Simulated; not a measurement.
The elements of this relaxed trial crystal are hidden behind letters.

```
lattice vectors (Å)
  -2.4194    2.4194    2.4194
   2.4194   -2.4194    2.4194
   2.4194    2.4194   -2.4194
fractional positions
X 0.0000 0.0000 0.0000
Z 0.0000 0.0000 0.5000
Z 0.0000 0.5000 0.0000
Z 0.5000 0.5000 0.5000
Z 0.5000 0.0000 0.0000
```

Method: DFT PBE, scalar-relativistic, plane waves, PAW. Settings of the last relaxation (5-atom cell): 420 eV, 10×10×10 k points, Gaussian smearing of 0.10 eV, no spin polarisation.

```
Space group                                 : Im-3m (No. 229)
Conventional cell                           : a = 4.839 Å
Volume per atom                             : 11.33 Å³
Density                                     : 7.53 g/cm³
Formation energy                            : −2.77 eV/atom
Gap on the 10×10×10 mesh of the 5-atom cell : 0 eV (a metal)
```

Energies are uncorrected and count from the elements' standard states at the same level.

Q: X is a d-block element of period 6 and Z is a p-block element of period 2. Which elements are they?

A: X = Ta, Z = F, so the formula is TaF4. Density times volume gives a mean mass of 7.53 × 11.33/1.6605 = 51.4 u per atom, and this set has 51.4 u. Around Ta lie 8 F at 2.10 Å; around F lie 2 Ta at 2.10 Å and 6 F at 2.42 Å. Other sets within the hints have nearly the same mass, so mass alone doesn't settle it; this one was computed.

Spin–orbit coupling, which can matter for Ta, is left out. An odd number of electrons in the primitive cell allows no gap without spin; a larger cell or a magnetic state could open one. Symmetry constrained the relaxation, so the result can be a saddle point. Another cell of the same search, in Pbam, lies 145 meV/atom lower, so this cell isn't the stable form at this level.

Wall time of the runs, where recorded: PBE single point (2 runs, 5 atoms), 4.5 s each; PBE cell relaxation (3 runs, 5 to 10 atoms), 6.3 to 68 s each. They ran on one thread of Arm Neoverse V2. Launch command: `dft run input.yaml --threads 1 --pin off --max-ram 2560MiB --backend cpu --events-out ev --progress --plain --runs-dir out`. Each time covers all that its run computed. The hosts were shared, and the program was a development build.
